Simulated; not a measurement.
Structures of BSe3: which is lowest?

Plane-wave DFT with scalar-relativistic PAW potentials, cutoff 420 eV, Γ-centred meshes chosen by cell and gap, Gaussian smearing with energies taken to zero width. Every cell was relaxed (cell and atoms) in a run of its own, within the symmetry of its start. Functional: PBE.

Relaxed structures (starts from databases or built by putting these elements on another compound's sites):
A. P6_3/mcm, 8 atoms in the computed cell, a = 5.243 Å, c = 6.122 Å; sites (symmetry × multiplicity) B -3.m × 2, Se m2m × 6; start: built
B. P6_3/mmc, 8 atoms in the computed cell, a = 4.303 Å, c = 11.394 Å; sites (symmetry × multiplicity) B -6m2 × 2, Se -6m2 × 2 + 3m. × 4; start: built

Question: Rank them by energy. Could pressure change the order?

Answer:
```csv
structure,group,E − E(lowest) (meV/atom),V (Å³/atom),gap on mesh (eV)
A,P6_3/mcm,0.0,18.22,0.00
B,P6_3/mmc,23.0,22.84,0.00
```

A is lowest, 23 meV/atom under B. The lowest is also the densest of these, so pressure wouldn't bring one of the others in at first order. Other structures may lie lower than all of these, and vibrations aren't counted.

Spin polarisation was left out, and a magnetic state may lie lower.

Timing: of two timed runs behind this (PBE cell relaxation; inputs of 8 atoms), the shorter took 83 s of wall time and the longer 97 s, on one thread of Intel Xeon 6975P-C (Granite Rapids). Launch command: `dft run input.yaml --threads 1 --pin off --max-ram 2560MiB --backend cpu --events-out ev --progress --plain --runs-dir out`. The hosts were shared, and the program was a development build.
